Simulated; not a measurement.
Method: DFT PBE, scalar-relativistic, plane waves, PAW. Settings: cutoff 420 eV, Γ-centred meshes spaced at most about 0.3 Å⁻¹, and about 0.25 Å⁻¹ or finer for metals (2π included), Gaussian smearing. No spin polarisation.

These are static total energies at zero pressure.

Question: Order these relaxed structures of Tl2Zn by energy, lowest first, with the energy over the lowest of them.
A. Space group P4/nmm (No. 129), tetragonal, a = 4.495 Å, c = 8.216 Å. Zn is surrounded by 1 Tl at 2.95 Å and 8 Tl at 3.21–3.25 Å; around Tl on a site of symmetry -4m2 lie 4 Tl at 3.18 Å, 4 Zn at 3.21 Å and 4 Tl at 3.73 Å; Tl on a site of symmetry 4mm is surrounded by 1 Zn at 2.95 Å, 4 Zn at 3.25 Å and 8 Tl at 3.73–3.90 Å.
B. Space group P-6m2 (No. 187), hexagonal, a = 3.601 Å, c = 14.478 Å. Around Zn lie 6 Tl at 3.01–3.02 Å and 6 Zn at 3.60 Å; Tl on a site of symmetry -6m2 has 12 Tl at 3.54–3.60 Å; Tl on a site of symmetry 3m is surrounded by 3 Zn at 3.02 Å and 9 Tl at 3.54–3.60 Å; around Tl on a second site of symmetry -6m2 lie 6 Zn at 3.01 Å and 6 Tl at 3.60 Å.
C. Space group P-1 (No. 2), triclinic, a = 3.461 Å, b = 6.219 Å, c = 8.048 Å, α = 73.2°, β = 77.7°, γ = 89.6°. Zn is surrounded by 2 Zn at 2.61–2.62 Å, 6 Tl at 2.96–3.31 Å, 2 Zn at 3.46 Å and 1 Tl at 3.87 Å; Tl on its first site has 3 Zn at 2.96–3.06 Å, 10 Tl at 3.46–3.81 Å and 1 Zn at 3.87 Å; around Tl on its second site lie 3 Zn at 3.14–3.31 Å and 10 Tl at 3.46–3.81 Å.

Answer: C (0 meV/atom), B (44 meV/atom), A (78 meV/atom). Counting all near atoms (those within 1.25 times the shortest distance at each site; a plus sign parts nearer from farther groups; a slash parts the counts of unlike sites): C has Tl 3+4/13, Zn 2+5; B has Tl 12/3+9/6+6, Zn 6+6; A has Tl 1+4/8+4, Zn 9. Origin: A and B, invented; C, invented, then shaken at random and relaxed again. The lowest form computed isn't among them: it has space group P-1 (No. 2), 26.7 Å³/atom and lies 14 meV/atom below the best shown. Even the lowest of the cells shown lies +0.08 eV/atom against the elements.

Spin–orbit coupling, which can matter for Tl, is left out. Cells relaxed within their symmetry can be saddle points. Some structure types and database cells were kept out of the candidates from the start, so a known form may be missing.
